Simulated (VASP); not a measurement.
# TaS2 in VASP: single point with HSE06

Aim: the single point of TaS2 with HSE06.

Program: VASP 6.6.1. These are calculated values, not measurements. Logs are shortened: lines on timing, memory, paths and dates and some standing lists are left out, and cuts for length are marked.

## Step 1: Starting point

The cell holds a slab with vacuum, 3 atoms: a = 3.236 Å, b = 3.236 Å, c = 24.520 Å, α = 90.00°, β = 90.00°, γ = 120.00°.

The cell was built by a generator and needn't be a form met in nature.

## Step 2: Single point, HSE06

File POSCAR:

```
TaS2
1.0
    3.2356011325      0.0000000000      0.0000000000
   -1.6178005663      2.8021127773      0.0000000000
    0.0000000000      0.0000000000     24.5200000000
S Ta
2 1
Direct
    0.6666666667      0.3333333333      0.3157666607
    0.6666666667      0.3333333333      0.4443318284
    0.3333333333      0.6666666667      0.3803559441
```

File INCAR.step1:

```
PREC = Accurate
ENCUT = 520
EDIFF = 1E-5
ISMEAR = 0
SIGMA = 0.04
LREAL = False
LASPH = True
NELM = 100
ALGO = Normal
ISIF = 2
LWAVE = True
LDIPOL = True
IDIPOL = 3
DIPOL = 0.5 0.5 0.380
NBANDS = 18
GGA = PE
```

File INCAR.step2:

```
PREC = Accurate
ENCUT = 520
EDIFF = 1E-6
ISMEAR = 0
SIGMA = 0.04
LREAL = False
LASPH = True
NELM = 100
ALGO = Normal
ISIF = 2
LWAVE = False
LCHARG = True
LDIPOL = True
IDIPOL = 3
DIPOL = 0.5 0.5 0.380
GGA = PE
LHFCALC = True
HFSCREEN = 0.2079
PRECFOCK = Normal
LELF = True
LVHAR = True
LVACPOTAV = True
NBANDS = 18
ISTART = 1
```

File KPOINTS:

```
Automatic mesh
0
Gamma
  6 6 1
```

Potentials or basis: VASP PAW PBE potentials, release 64 (S, Ta_pv).

Run with:

```
$ cat potpaw_PBE.64/S/POTCAR potpaw_PBE.64/Ta_pv/POTCAR > POTCAR
$ cp INCAR.step1 INCAR
$ mpirun -np 1 vasp_std > vasp.out
$ cp INCAR.step2 INCAR
$ mpirun -np 1 vasp_std > vasp.out
```

OUTCAR:

```text
PREC = Accurate
   ENCUT = 520
   EDIFF = 1E-6
   ISMEAR = 0
   LREAL = False
   LASPH = True
   NELM = 100
   ISIF = 2
   GGA = PE
   LHFCALC = True
   HFSCREEN = 0.2079
   PRECFOCK = Normal
   ISTART = 1

 ion  position               nearest neighbor table
   1  0.667  0.333  0.316-   3 2.45   3 2.45   3 2.45
   2  0.667  0.333  0.444-   3 2.44   3 2.44   3 2.44
   3  0.333  0.667  0.380-   2 2.44   2 2.44   2 2.44   1 2.45   1 2.45   1 2.45

  LATTYP: Found a hexagonal cell.
 ALAT       =     3.2356011325
 C/A-ratio  =     7.5781899548

  Lattice vectors:

 A1 = (   3.2356011325,   0.0000000000,   0.0000000000)
 A2 = (  -1.6178005663,   2.8021127773,   0.0000000000)
 A3 = (   0.0000000000,   0.0000000000,  24.5200000000)

Analysis of symmetry for initial positions (statically):
=====================================================================
 Subroutine PRICEL returns:
 Original cell was already a primitive cell.

 Routine SETGRP: Setting up the symmetry group for a
 hexagonal supercell.

 Subroutine GETGRP returns: Found  6 space group operations
 (whereof  6 operations were pure point group operations)
 out of a pool of 24 trial point group operations.

The static configuration has the point symmetry C_3v.

Analysis of symmetry for dynamics (positions and initial velocities):
=====================================================================
 Subroutine PRICEL returns:
 Original cell was already a primitive cell.

 Routine SETGRP: Setting up the symmetry group for a
 hexagonal supercell.

 Subroutine GETGRP returns: Found  6 space group operations
 (whereof  6 operations were pure point group operations)
 out of a pool of 24 trial point group operations.

The dynamic configuration has the point symmetry C_3v.

 Subroutine INISYM returns: Found  6 space group operations
 (whereof  6 operations are pure point group operations),
 and found     1 'primitive' translations

----------------------------------------------------------------------------------------

                                     Primitive cell

  volume of cell :     222.3111

  direct lattice vectors                    reciprocal lattice vectors
     3.235601132  0.000000000  0.000000000     0.309061581  0.178436787  0.000000000
    -1.617800566  2.802112777  0.000000000     0.000000000  0.356873573  0.000000000
     0.000000000  0.000000000 24.520000000     0.000000000  0.000000000  0.040783034

  length of vectors
     3.235601132  3.235601133 24.520000000     0.356873573  0.356873573  0.040783034

  position of ions in fractional coordinates (direct lattice)
     0.666666667  0.333333333  0.315766661
     0.666666667  0.333333333  0.444331828
     0.333333333  0.666666667  0.380355944

  ion indices of the primitive-cell ions
   primitive index   ion index
                 1           1
                 2           2
                 3           3

----------------------------------------------------------------------------------------

 KPOINTS: Automatic mesh

Automatic generation of k-mesh.
 Grid dimensions read from file:
 generate k-points for:    6    6    1

 Generating k-lattice:

  Cartesian coordinates                     Fractional coordinates (reciprocal lattice)
     0.051510263  0.029739464  0.000000000     0.166666667 -0.000000000  0.000000000
     0.000000000  0.059478929  0.000000000     0.000000000  0.166666667  0.000000000
     0.000000000  0.000000000  0.040783034     0.000000000  0.000000000  1.000000000

  Length of vectors
     0.059478929  0.059478929  0.040783034

  Shift w.r.t. Gamma in fractional coordinates (k-lattice)
     0.000000000  0.000000000  0.000000000

 Subroutine IBZKPT returns following result:
 ===========================================

 Found      7 irreducible k-points:

 Following reciprocal coordinates:
            Coordinates               Weight
  0.000000  0.000000  0.000000      1.000000
  0.166667 -0.000000  0.000000      6.000000
  0.333333  0.000000  0.000000      6.000000
  0.500000 -0.000000  0.000000      3.000000
  0.166667  0.166667  0.000000      6.000000
  0.333333  0.166667  0.000000     12.000000
  0.333333  0.333333  0.000000      2.000000
   k-points           NKPTS =      7   k-points in BZ     NKDIM =     36   number of bands    NBANDS=     18
   number of dos      NEDOS =    301   number of ions     NIONS =      3
   total plane-waves  NPLWV = 110592
   dimension x,y,z NGX =    24 NGY =   24 NGZ =  192
   dimension x,y,z NGXF=    48 NGYF=   48 NGZF=  384
   ions per type =               2   1
   NGX,Y,Z   is equivalent  to a cutoff of  12.33, 12.33, 13.02 a.u.
   NGXF,Y,Z  is equivalent  to a cutoff of  24.66, 24.66, 26.04 a.u.
 SYSTEM =  unknown system
   PREC   = accura    normal or accurate (medium, high low for compatibility)
   ISTART =      1    job   : 0-new  1-cont  2-samecut
   ICHARG =      0    charge: 1-file 2-atom 10-const
   ISPIN  =      1    spin polarized calculation?
   LNONCOLLINEAR =      F non collinear calculations
   LSORBIT =      F    spin-orbit coupling
   LASPH  =      T    aspherical Exc in radial PAW
   ENCUT  =  520.0 eV  38.22 Ry    6.18 a.u.   6.02  6.02 45.59*2*pi/ulx,y,z
   NELM   =    100;   NELMIN=  2; NELMDL=  0     # of ELM steps
   EDIFF  = 0.1E-05   stopping-criterion for ELM
   LREAL  =      F    real-space projection
   EDIFFG = 0.1E-04   stopping-criterion for IOM
   NSW    =      0    number of steps for IOM
   IBRION =     -1    ionic relax: 0-MD 1-quasi-New 2-CG
   NFREE  =      0    steps in history (QN), initial steepest desc. (CG)
   ISIF   =      2    stress and relaxation
   ISYM   =      3    0-nonsym 1-usesym 2-fastsym
   POTIM  = 0.5000    time-step for ionic-motion
   TEBEG  =    0.0;   TEEND  =   0.0 temperature during run
   PSTRESS=    0.0 pullay stress
   NELECT =      23.0000    total number of electrons
   NUPDOWN=      -1.0000    fix difference up-down
   EMIN   =  10.00;   EMAX   =-10.00  energy-range for DOS
   EFERMI =   0.00;   METHOD = LEGACY
   ISMEAR =     0;   SIGMA  =   0.04  broadening in eV -4-tet -1-fermi 0-gaus
   EFERMI_NEDOS =   21; number of points for ismear=-14 and -15
   IALGO  =     38    algorithm
   IMIX   =      1    mixing-type and parameters
     AMIX     =   0.40;   BMIX     =  1.00
     AMIX_MAG =   1.60;   BMIX_MAG =  1.00
  volume/ion in A,a.u.               =      74.10       500.08
  Fermi-wavevector in a.u.,A,eV,Ry     =   0.768535  1.452321  8.036231  0.590646
  Thomas-Fermi vector in A             =   1.869329
   LORBIT       =      0    0 simple, 1 ext, 2 COOP (PROOUT), +10 PAW based schemes
   GGA     = PE    functional components
   LHFCALC =     T    Hartree Fock is set to
   PRECFOCK=normal    Normal, Fast or Accurate (Low or Medium for compatibility)
   ENCUT4O =  -1.0   cutoff for four orbital integrals eV
   NKREDX  =     1    reduce k-point grid by
   NKREDY  =     1    reduce k-point grid by
   NKREDZ  =     1    reduce k-point grid by
   AEXX    =    0.2500 exact exchange contribution
   HFSCREEN=    0.2079 screening length (either q_TF or 0.3 A-1)
   HFSCREENC=   0.2079 screening length for correlation (either q_TF or 0.3 A-1)
   ENCUTFOCK=  -1.0 apply spherical cutoff to Coloumb kernel
   IVDW    =     0    specifies the selected vdW correction
   LEPSILON=     F    determine dielectric tensor
   LRPA    =     F    only Hartree local field effects (RPA)
 non-spin polarized calculation
 Gauss-broadening in eV      SIGMA  =   0.04
  energy-cutoff  :      520.00
  volume of cell :      222.31
 maximum number of plane-waves:      6024
  NGX = 20; NGY = 20; NGZ =144

 number of electron      23.0000006 magnetization

 dipolmoment           0.000000      0.000000     -0.001714 electrons x Angstroem

 Free energy of the ion-electron system (eV)
  ---------------------------------------------------
  ext. energy  EPLUGINS =         0.00000000
  ---------------------------------------------------
  free energy    TOTEN  =       -27.29395678 eV

  energy without entropy =      -27.28796473  energy(sigma->0) =      -27.29096075

 E-fermi :  -3.1988     XC(G=0):  -2.5268

 val. band max:       -3.3533954250   @ k =   0.1667   0.1667   0.0000
 cond. band min:      -3.1797248196   @ k =   0.3333   0.1667   0.0000
 fundamental gap:      0.1736706053
 Fermi energy:        -3.1988022697

 k-point     1 :       0.0000    0.0000    0.0000
  band No.  band energies     occupation
      1     -40.2403      2.00000
      2     -40.0220      2.00000
      3     -40.0220      2.00000
      4     -19.4135      2.00000
      5     -17.6456      2.00000
      6     -10.0961      2.00000
      7      -6.1326      2.00000
      8      -6.1326      2.00000
      9      -5.6020      2.00000
     10      -4.8051      2.00000
     11      -4.8051      2.00000
     12      -2.1559      0.00000
     13       0.7517      0.00000
     14       0.7517      0.00000
     15       0.8162      0.00000
     16       0.8162      0.00000
     17       2.3100      0.00000
     18       2.6038      0.00000

 k-point     2 :       0.1667   -0.0000    0.0000
  band No.  band energies     occupation
      1     -40.2174      2.00000
      2     -40.1461      2.00000
      3     -40.0498      2.00000
      4     -18.9448      2.00000
      5     -17.5003      2.00000
      6      -9.5543      2.00000
      7      -7.3167      2.00000
      8      -6.5750      2.00000
      9      -5.7405      2.00000
     10      -5.4644      2.00000
     11      -4.8977      2.00000
     12      -2.6664      0.00000
     13       0.2447      0.00000
     14       0.5875      0.00000
     15       0.8033      0.00000
     16       1.6017      0.00000
     17       3.0861      0.00000
     18       3.1481      0.00000

 k-point     3 :       0.3333    0.0000    0.0000
  band No.  band energies     occupation
      1     -40.3867      2.00000
      2     -40.1707      2.00000
      3     -40.1048      2.00000
      4     -17.8691      2.00000
      5     -17.1716      2.00000
      6      -9.4469      2.00000
      7      -8.1794      2.00000
      8      -8.0719      2.00000
      9      -6.4314      2.00000
     10      -5.4203      2.00000
     11      -5.0323      2.00000
     12      -3.8059      2.00000
     13       0.7976      0.00000
     14       0.8253      0.00000
     15       1.6273      0.00000
     16       2.6718      0.00000
     17       4.2156      0.00000
     18       4.5034      0.00000

 k-point     4 :       0.5000   -0.0000    0.0000
  band No.  band energies     occupation
      1     -40.5036      2.00000
      2     -40.1470      2.00000
      3     -40.1319      2.00000
      4     -17.2128      2.00000
      5     -16.9798      2.00000
      6     -10.2420      2.00000
      7      -8.7842      2.00000
      8      -7.9729      2.00000
      9      -6.8113      2.00000
     10      -5.6031      2.00000
     11      -4.7736      2.00000
     12      -3.7502      2.00000
     13       1.4531      0.00000
     14       1.8161      0.00000
     15       1.9195      0.00000
     16       2.9820      0.00000
     17       3.0649      0.00000
     18       5.3678      0.00000

 k-point     5 :       0.1667    0.1667    0.0000
  band No.  band energies     occupation
      1     -40.3046      2.00000
      2     -40.1825      2.00000
      3     -40.1150      2.00000
      4     -18.1631      2.00000
      5     -17.2555      2.00000
      6      -8.9196      2.00000
      7      -8.3154      2.00000
      8      -7.4685      2.00000
      9      -6.8559      2.00000
     10      -5.6846      2.00000
     11      -4.8799      2.00000
     12      -3.3534      2.00000
     13       0.0025      0.00000
     14       1.0614      0.00000
     15       1.1256      0.00000
     16       2.7075      0.00000
     17       4.0858      0.00000
     18       4.1597      0.00000

 k-point     6 :       0.3333    0.1667    0.0000
  band No.  band energies     occupation
      1     -40.4437      2.00000
      2     -40.1959      2.00000
      3     -40.1471      2.00000
      4     -17.2319      2.00000
      5     -16.9607      2.00000
      6      -9.6480      2.00000
      7      -8.8379      2.00000
      8      -7.8828      2.00000
      9      -6.9831      2.00000
     10      -6.3021      2.00000
     11      -5.4728      2.00000
     12      -3.1797      0.50000
     13       0.7808      0.00000
     14       1.8344      0.00000
     15       1.8518      0.00000
     16       3.0140      0.00000
     17       4.2007      0.00000
     18       5.6900      0.00000

 k-point     7 :       0.3333    0.3333    0.0000
  band No.  band energies     occupation
      1     -40.3838      2.00000
      2     -40.3316      2.00000
      3     -40.1354      2.00000
      4     -16.8993      2.00000
      5     -16.8182      2.00000
      6      -9.3886      2.00000
      7      -8.9751      2.00000
      8      -8.1006      2.00000
      9      -7.5610      2.00000
     10      -6.8094      2.00000
     11      -5.8459      2.00000
     12      -2.3109      0.00000
     13       0.0192      0.00000
     14       1.5239      0.00000
     15       2.4081      0.00000
     16       4.0062      0.00000
     17       4.6259      0.00000
     18       4.9391      0.00000

------------------------ aborting loop because EDIFF is reached ----------------------------------------

  FORCE on cell =-STRESS in cart. coord.  units (eV):
  Direction    XX          YY          ZZ          XY          YZ          ZX
  --------------------------------------------------------------------------------------
  -------------------------------------------------------------------------------------
  Total        2.5059849      2.5059849     -0.1195342     -0.0000000      0.0000000      0.0000000
  in kB       18.0604255     18.0604255     -0.8614730     -0.0000000      0.0000000      0.0000000
  external PRESSURE =      11.7531260 kB  Pullay stress =       0.0000000 kB

 VOLUME and BASIS-vectors are now :
 -----------------------------------------------------------------------------
  energy-cutoff  :      520.00
  volume of cell :      222.31
      direct lattice vectors                 reciprocal lattice vectors
     3.235601132  0.000000000  0.000000000     0.309061581  0.178436787  0.000000000
    -1.617800566  2.802112777  0.000000000     0.000000000  0.356873573  0.000000000
     0.000000000  0.000000000 24.520000000     0.000000000  0.000000000  0.040783034

 POSITION                                       TOTAL-FORCE (eV/Angst)
 -----------------------------------------------------------------------------------
      1.61780      0.93404      7.74260        -0.000000     -0.000000      0.133189
      1.61780      0.93404     10.89502        -0.000000     -0.000000      0.080513
     -0.00000      1.86808      9.32633         0.000000      0.000000     -0.213702
 -----------------------------------------------------------------------------------
    total drift:                                0.000000     -0.000000     -0.000066

  FREE ENERGIE OF THE ION-ELECTRON SYSTEM (eV)
  ---------------------------------------------------
  free  energy   TOTEN  =       -27.2939567789 eV

  energy  without entropy=      -27.2879647251  energy(sigma->0) =      -27.29096075

 vacuum level on the upper side and lower side of the slab         2.712         2.747
```

Wall time 21 min (1 thread of AMD EPYC 9R45 (Zen 5), shared host); peak memory 0.42 GiB.

What came out:

* Free energy: -27.2940 eV
* Largest force: 0.214 eV/Å
* Band gap on the k mesh: none (metal or under the smearing width)
* Work function of the upper face: 5.91 eV
* Work function of the lower face: 5.95 eV

Forces on the atoms (eV/Å):
```
S    0.000  0.000  0.133
S    0.000  0.000  0.081
Ta   0.000  0.000 -0.214
```

Caveat: the k mesh is coarse (spacing up to 0.37 Å⁻¹), so the values aren't converged, least of all with exact exchange; the PAW data sets were made with another functional, which shifts forces and pressure a little.
